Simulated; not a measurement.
Runs of the program on BaPb. It takes space group Fm-3m (No. 225, cubic). The conventional cell has a = 7.237 Å, b = 7.237 Å, c = 7.237 Å, α = 90.00°, β = 90.00°, γ = 90.00°. Around Ba (site symmetry m-3m) lie 6 Pb at 3.62 Å. Pb (site symmetry m-3m) has 6 Ba at 3.62 Å as nearest neighbours. The cell was built by a generator and needn't be a form met in nature.

```tsv
task	spin	cell	k mesh	points for each segment of the path	target pressure (GPa)	gap on the mesh (eV)	pressure (GPa)	relaxed volume (Å³/atom)
band structure	off	as given	5 × 5 × 5	14	-	none	(a)	-
band structure	SOC, no magnetisation	as given	5 × 5 × 5	14	-	none	-2.2	-
relaxation of cell and atoms	off	relaxed	5 × 5 × 5	-	-	none	0.0	42.68
relaxation of cell and atoms	off	relaxed to 30 GPa	7 × 7 × 7	-	30	none	30.0	-
relaxation of cell and atoms	SOC, no magnetisation	relaxed	5 × 5 × 5	-	-	none	0.0	42.32
```

Alike in all rows: level LDA; potentials or basis built-in PAW; cutoff (eV) 420; smearing fermi-dirac 0.05 eV.

Task: Estimate the missing entries.

Result: (a) -2.1.

Caveats: the PAW data sets come from PBE, with cores solved anew for the run's functional, which leaves a small shift of forces and pressure; the plane-wave basis is chosen anew once the cell has moved, so the energies of steps on either side of that aren't comparable (some runs); spin-orbit coupling is left out, which moves the levels of the heavy elements (some runs); the volume moved by over 15 % (some runs).

A k mesh can miss the band edges, and rows without SOC leave out spin-orbit coupling on Ba, Pb.

A gap of «none» marks a metal or a gap under the smearing width.

Wall-clock times with 2 atoms in the input: LDA band structure, 1.1 s; LDA cell relaxation (2 runs), 1.5 to 3.3 s each; LDA cell relaxation with spin-orbit coupling, 5.6 s; LDA band structure with spin-orbit coupling, 7.9 s. They ran on 2 threads of AMD EPYC 9R45 (Zen 5). Launch command: `dft run input.yaml --threads 2 --pin off --max-ram 5632MiB --backend cpu --events-out ev --progress --plain --runs-dir out`. This isn't a like-for-like benchmark. The hosts were shared, so the times are rough. The program was a development build.
